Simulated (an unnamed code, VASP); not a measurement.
Two plane-wave programs on Cr

```xyz
4
Lattice="2.4683 0.0000 0.0000 -1.2341 2.1376 0.0000 0.0000 0.0000 8.6960" Properties=species:S:1:pos:R:3 pbc="T T T"
Cr    0.0000    0.0000    0.0000
Cr    0.0000    1.4251    2.1740
Cr    0.0000    0.0000    4.3480
Cr    1.2341    0.7125    6.5220
```

Alike in both runs: functional PBEsol; k mesh 21 × 21 × 5; occupations gaussian, width 0.1 eV; no spin polarisation.

The unnamed code relaxed the structure, and its values are those at the end. VASP's run is a single point on that final structure, the one shown.

|  | VASP | unnamed code |
| --- | --- | --- |
| version | VASP 6.6.1 | unnamed code |
| potentials or method | VASP PAW PBE potentials, release 64 (Cr_pv) | scalar-relativistic, plane waves, PAW |
| plane-wave cutoff (eV) | 520 | 420 |
| valence electrons in the cell | 48 | 56 |

VASP gave:

| Quantity | Value |
| --- | --- |
| gap on the k mesh at the Fermi level (eV) | none |
| pressure (GPa) | -0.4 |

**Question.** Which values does the unnamed code return?

**Answer.** gap on the k mesh at the Fermi level (eV): none; pressure (GPa): 0.0.

A gap of «none» marks a metal or a gap that the smearing closes. The two sets of potentials don't hold the same shells in valence.

Caveats: the PAW data sets were made with another functional, which shifts forces and pressure a little (VASP); the run has no spin polarisation. Spin polarisation is off, so any magnetic state and its effect on volume and gap are missing.

Cost of the runs:

|  | unnamed code | VASP |
| --- | --- | --- |
| wall time | 28 s | not given |
| run on | 2 threads | 1 core |
| processor | Arm Neoverse V2 | AMD EPYC 9R45 (Zen 5) |
| launch command | `dft run input.yaml --threads 2 --pin off --max-ram 4096MiB --backend cpu --events-out ev --progress --plain --runs-dir out` | `mpirun -np 1 vasp_std > vasp.out` |

Each time is that of a single run on a host shared with other jobs, which can slow it. The unnamed code's time covers its whole relaxation, of 6 steps. The unnamed code was a development build.
